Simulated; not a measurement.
Relaxed sheet of SnGeCl₂ (a trial structure of the chair type):

```yaml
crystal:
  lattice:
    - [4.50884, 0.00000, 0.00000]
    - [-2.25442, 3.90477, 0.00000]
    - [0.00000, 0.00000, 34.78667]
  periodic: [true, true, false]
  atoms:
    - { symbol: Ge, position: [0.33333, 0.66667, 0.46975] }
    - { symbol: Sn, position: [0.66667, 0.33333, 0.44975] }
    - { symbol: Cl, position: [0.33333, 0.66667, 0.53285] }
    - { symbol: Cl, position: [0.66667, 0.33333, 0.38197] }
```

These are results of an electronic-structure code, DFT PBE+D3(BJ), scalar-relativistic, plane waves, PAW, not measurements. Settings: cutoff 420 eV, Γ-centred mesh 12×12×1 on the computed 4-atom cell, Gaussian smearing of 0.10 eV; no spin polarisation. No periodic images along c.

Atoms relax at each strain; stress is positive in compression. Unstrained: gap none (metal or semimetal), thickness 5.249 Å.

Q: Which strain in the plane gives ΔE (meV/cell) = 65.5, σxx (N/m) = 1.66, σyy (N/m) = 1.66?

A: Biaxial strain of -4 %. Stress that grows in proportion gives ΔE = ½σεA, with A = 17.61 Å² unstrained and both stresses added, so ε is about -3.6 %; positive stress means squeezing.

Gaps are read on the k points sampled, so a band crossing between them can be missed.

Wall-clock times with 4 atoms in the input, where recorded: PBE+D3(BJ) relaxation (5 runs), 2.6 to 3.2 min each; PBE+D3(BJ) cell relaxation, 2.8 min. They ran on one thread (processor not recorded). Each time covers all that its run computed. The program was a development build.
